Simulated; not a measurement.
This guess for SiSn2 is about to be relaxed.

```cif
data_structure
_symmetry_space_group_name_H-M 'P-3m1'
_symmetry_Int_Tables_number 164
_cell_length_a 4.3500
_cell_length_b 4.3500
_cell_length_c 10.6500
_cell_angle_alpha 90.000
_cell_angle_beta 90.000
_cell_angle_gamma 120.000
_cell_volume 174.53
loop_
_atom_site_label
_atom_site_type_symbol
_atom_site_symmetry_multiplicity
_atom_site_Wyckoff_symbol
_atom_site_fract_x
_atom_site_fract_y
_atom_site_fract_z
_atom_site_occupancy
Si1 Si 2 c 0.00000 0.00000 0.12500 1
Sn1 Sn 2 d 0.66667 0.33333 0.20833 1
Sn2 Sn 2 d 0.66667 0.33333 0.45833 1
```

Computed with DFT PBE, scalar-relativistic, plane waves, PAW. Cutoff 420 eV, Gaussian smearing, Γ-centred meshes. Cell and atoms relax first on a coarse mesh, the cell is then made exact in the group found at 0.06 to 0.08 Å, and last on a converged mesh; the steps can't lower the symmetry of their start. No spin polarisation.

A guess keeps its type if space group and coordination stay and the shape of the cell changes little (axis ratios within about 15 %, angles within 6°); the volume may change.

Question: Does it keep its structure type, or change into something else?

Answer: It keeps its type. The symmetry stays P-3m1 (No. 164). The volume per atom grows by 5.6 %, from 29.1 to 30.7 Å³. The shortest distance goes from 2.66 Å (Si–Sn, Si–Si and Sn–Sn) to 2.37 Å (Si–Si). The ratio c/a of the conventional cell changes by a factor of 1.00. Counting neighbours within 15 % of an atom's shortest distance, the start has Si 4, Sn 4 and the end Si 4, Sn 4.

The last run used a 12×12×4 mesh (in the run's order of axes) for its 6-atom cell and Gaussian smearing of 0.10 eV. A later test with randomly moved atoms came back to the same energy, though modes that don't fit the test's cell weren't probed.

Timing: of two of the runs behind this (PBE cell relaxation; inputs of 6 atoms), the shorter needed 17 s of wall time and the longer 2.7 min, on one thread of Intel Xeon Platinum 8488C (Sapphire Rapids). Launch command: `dft run input.yaml --threads 1 --pin off --max-ram 2560MiB --backend cpu --events-out ev --progress --plain --runs-dir out`. The hosts were shared with other jobs. The program was a development build.
